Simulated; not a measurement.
Method: DFT PBE, scalar-relativistic, plane waves, PAW. Settings: cutoff 420 eV, Γ-centred meshes spaced at most about 0.3 Å⁻¹, and about 0.25 Å⁻¹ or finer for metals (2π included), Gaussian smearing. No spin polarisation.

Temperature and zero-point effects are left out.

Compare these two cells of Si₄N, each relaxed at this level.

A. Space group P-6m2 (No. 187), hexagonal, a = 3.821 Å, c = 7.502 Å. Around Si on its first site lie 1 N at 1.65 Å and 3 Si at 2.40 Å; Si on its second site is surrounded by 4 Si at 2.34–2.40 Å; N is surrounded by 2 Si at 1.65 Å.

B. Space group I4_1/a (No. 88), tetragonal, a = 7.659 Å, c = 5.225 Å. Si is surrounded by 1 N at 1.90 Å and 3 Si at 2.32–2.40 Å; N has 4 Si at 1.90 Å.

Task: Which is lower in energy, and by how much?

Result: B is lower, by 55 meV/atom. A has space group P-6m2 (No. 187), 19.0 Å³/atom and no gap on its mesh; B has space group I4_1/a (No. 88), 15.3 Å³/atom and no gap. Counting Si atoms around N (those within 1.25 times the shortest such distance or 1.15 times the sum of covalent radii, 1.27 where that leaves under three), A has N 2 and B has N 4. A holds Si–Si nets (shortest 2.34 Å); B holds Si–Si bonds in all directions (shortest 2.32 Å). The denser one is the lower, and pressure would at first widen the difference. Even the lower one lies +0.03 eV/atom against the reference forms of the elements (uncorrected), a margin that errors in the energy of the gaseous reference can exceed. Both come from invented guesses. The lowest form computed isn't among them: it has space group P-1 (No. 2), 15.2 Å³/atom and lies 41 meV/atom below the best shown.

Cells relaxed within their symmetry can be saddle points. Some candidate types were left out of the draw beforehand, so a known form may be missing.
